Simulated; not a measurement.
ZnSe (wurtzite), relaxed with r2SCAN in a PAW code. The symmetry is P6_3mc (No. 186, hexagonal); a = 4.000 Å, c = 6.569 Å in the conventional setting, 22.75 Å³ an atom. Zn has 4 Se at 2.45–2.46 Å; Se has 4 Zn at 2.45–2.46 Å.

The axes x, y and z are those of this cell:
```
CELL_PARAMETERS angstrom
3.99978 0.00000 0.00000
-1.99989 3.46391 0.00000
0.00000 0.00000 6.56950
ATOMIC_POSITIONS crystal
Zn 0.33333 0.66667 0.00047
Zn 0.66667 0.33333 0.50047
Se 0.33333 0.66667 0.37453
Se 0.66667 0.33333 0.87453
```

Unstrained: With PBE the gap is 1.333 eV and direct, at Γ. The r2SCAN gap is direct at Γ: 1.920 eV. HSE06 gives a direct gap of 2.461 eV at Γ. Meshes: PBE 12×12×4, r2SCAN 12×12×4, HSE06 6×6×4. Strains are changes of length per length. After each strain the atoms were relaxed again with r2SCAN within the symmetry that the strain leaves, so tilts or polar shifts that break it weren't tested; points keep the names that they have in the unstrained zone. No spin polarisation and no zero-point or thermal motion.

Question: Apply isotropic -3.4 % on every length. How far does the gap move, against the unstrained cell?

Answer: PBE: the gap goes from 1.333 to 1.777 eV (+0.444 eV); with r2SCAN the top three valence levels at Γ, grouped 2+1 from the top over 91 meV, become 2+1 over 113 meV. r2SCAN: the gap goes from 1.920 to 2.393 eV (+0.473 eV). The r2SCAN energy rises by 54.1 meV an atom.

Question: Estimate what uniaxial +4.88 % along z, other directions held does to the gap.

Answer: PBE: the gap goes from 1.333 to 1.002 eV (-0.331 eV). r2SCAN: the gap goes from 1.920 to 1.556 eV (-0.364 eV). HSE06: the gap goes from 2.461 to 2.083 eV (-0.378 eV). The r2SCAN energy rises by 19.8 meV an atom.

The runs are scalar-relativistic, without spin-orbit coupling.

The meshes of the hybrids are coarse, so their gaps aren't converged to the digits shown.

The splittings at Γ are without spin-orbit coupling, which regroups them where it is of like size or larger.

Wall time of the runs with 4 atoms in the input: PBE single point (3 runs), 5.2 to 5.9 s each; r2SCAN single point (3 runs), 11 to 15 s each; HSE06 single point (2 runs), 1.9 min each. They ran on 2 to 4 threads of Intel Xeon 6975P-C (Granite Rapids), where recorded. Launch command of the longest: `dft run input.yaml --threads 2 --pin off --max-ram 2211MiB --backend cpu --events-out ev --progress --plain --runs-dir out`. Each time covers all that its run computed. Some hosts were shared with other jobs. The program was a development build.
